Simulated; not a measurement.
A 12-atom cell of SnGe3O8 built on tetragonal HfO2 (relaxed group Pmm2) (no longer in that coordination) was relaxed with 3 functionals in a plane-wave code, cell and atoms free, the symmetry of the start kept (meshes: PBE 8×4×6, r2SCAN 6×4×4, PBEsol 6×4×4). No spin polarisation. The prototype was imposed, so other structures may be more stable.

The PBE result:
```xyz
12
Lattice="3.7675 0.0000 0.0000 0.0000 5.9827 0.0000 0.0000 0.0000 6.5231" Properties=species:S:1:pos:R:3 pbc="T T T"
Ge    1.8838    0.0000    3.8290
Ge    0.0000    4.5059   -0.4865
O     1.8838    4.6478    2.6436
O     0.0000    0.0000    0.5440
O     0.0000    0.0000    4.4511
O     1.8838    4.5446    5.3951
Sn    1.8838    2.9914    3.6666
Ge    0.0000    1.4768   -0.4865
O     1.8838    1.3349    2.6436
O     0.0000    2.9914    0.5274
O     0.0000    2.9914    4.4930
O     1.8838    1.4381    5.3951
```

Space group Pmm2 (No. 25), orthorhombic; conventional cell a = 3.768 Å, b = 5.983 Å, c = 6.523 Å, 12.25 Å³ an atom. Ge is surrounded by 6 O at 1.79–2.13 Å; Ge is surrounded by 6 O at 1.80–2.17 Å; O is surrounded by 1 Ge at 1.79 Å and 1 Sn at 1.95 Å; O is surrounded by 2 Ge at 1.80 Å; O is surrounded by 4 Ge at 1.98–2.17 Å; O is surrounded by 3 Ge at 1.99–2.13 Å and 1 Sn at 2.32 Å; Sn is surrounded by 6 O at 1.95–2.32 Å; O is surrounded by 2 Ge at 1.82 Å (further sites aren't listed).

**Question.** Order the functionals by the relaxed volume, smallest first.
A. PBE
B. PBEsol
C. r2SCAN

**Answer.** C (10.79 Å³/atom), B (10.94 Å³/atom), A (12.25 Å³/atom).

**Question.** What lattice does r2SCAN give?

**Answer.** a = 3.640 Å, b = 6.006 Å, c = 5.922 Å; the volume differs by -11.9 % from PBE's. Around Ge lie 6 O at 1.76–2.14 Å; around Ge lie 6 O at 1.77–2.19 Å; around O lie 1 Ge at 1.76 Å and 1 Sn at 1.92 Å (further sites aren't listed).

**Question.** How does the cell change with PBEsol?

**Answer.** a = 3.705 Å, b = 5.973 Å, c = 5.934 Å; the volume differs by -10.7 % from PBE's. Ge is surrounded by 6 O at 1.77–2.10 Å; Ge is surrounded by 6 O at 1.78–2.16 Å; O is surrounded by 1 Ge at 1.77 Å and 1 Sn at 1.93 Å (further sites aren't listed).

**Question.** Held at the r2SCAN cell, what mean stress does PBE find, and does its sign point to its own minimum?

**Answer.** Yes. PBE +8.94 GPa, and its relaxed volume is +13.5 % from r2SCAN's. Compression counts positive, so a positive stress asks for a larger cell.

Wall time of the runs with 12 atoms in the input: PBE band structure, 8.2 s; r2SCAN relaxation, 45 s; PBEsol relaxation, 78 s; PBE relaxation, 2.2 min. They ran on one NVIDIA H100 GPU, with 2 threads of AMD EPYC 7R13 (Zen 3). This isn't a like-for-like benchmark. The hosts were shared with other jobs. The program was a development build.
